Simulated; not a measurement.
Theory: DFT PBE, scalar-relativistic, plane waves, PAW. All cells share a 420 eV cutoff and Γ-centred k meshes spaced at most about 0.3 Å⁻¹ (about 0.25 or finer for metals, 2π included). No spin polarisation.

All energies are static (0 K, no zero-point motion).

Problem. Order these relaxed structures of La₅N by energy, lowest first, with the energy over the lowest of them.
A.

```
CELL_PARAMETERS angstrom
3.70363 0.00000 0.00000
-1.85182 3.20744 0.00000
0.00000 0.00000 15.96057
ATOMIC_POSITIONS crystal
La 0.66667 0.33333 0.91126
La 0.33333 0.66667 0.08874
La 0.33333 0.66667 0.68568
La 0.00000 0.00000 0.50000
La 0.66667 0.33333 0.31432
N 0.00000 0.00000 0.00000
```

B.

```
CELL_PARAMETERS angstrom
6.20363 0.00000 0.00000
-3.10181 5.37250 0.00000
0.00000 0.00000 9.07843
ATOMIC_POSITIONS crystal
La 0.50000 0.00000 0.00000
La 0.00000 0.50000 0.00000
La 0.50000 0.50000 0.00000
La 0.00000 0.00000 0.75968
La 0.00000 0.00000 0.24032
N 0.00000 0.00000 0.00000
```

Solution. A (0 meV/atom), B (793 meV/atom). Forms: A P-3m1; B P6/mmm. Counting La atoms around N (those within 1.25 times the shortest such distance or 1.15 times the sum of covalent radii, 1.27 where that leaves under three; a plus sign parts nearer from farther groups): A has N 6; B has N 2+6. Both come from invented guesses. The lowest form computed isn't among them: it has space group P-3m1 (No. 164), 31.3 Å³/atom and lies 26 meV/atom below the best shown.

Cells relaxed within their symmetry can be saddle points. Some structure types and database cells were kept out of the candidates from the start, so a known form may be missing.
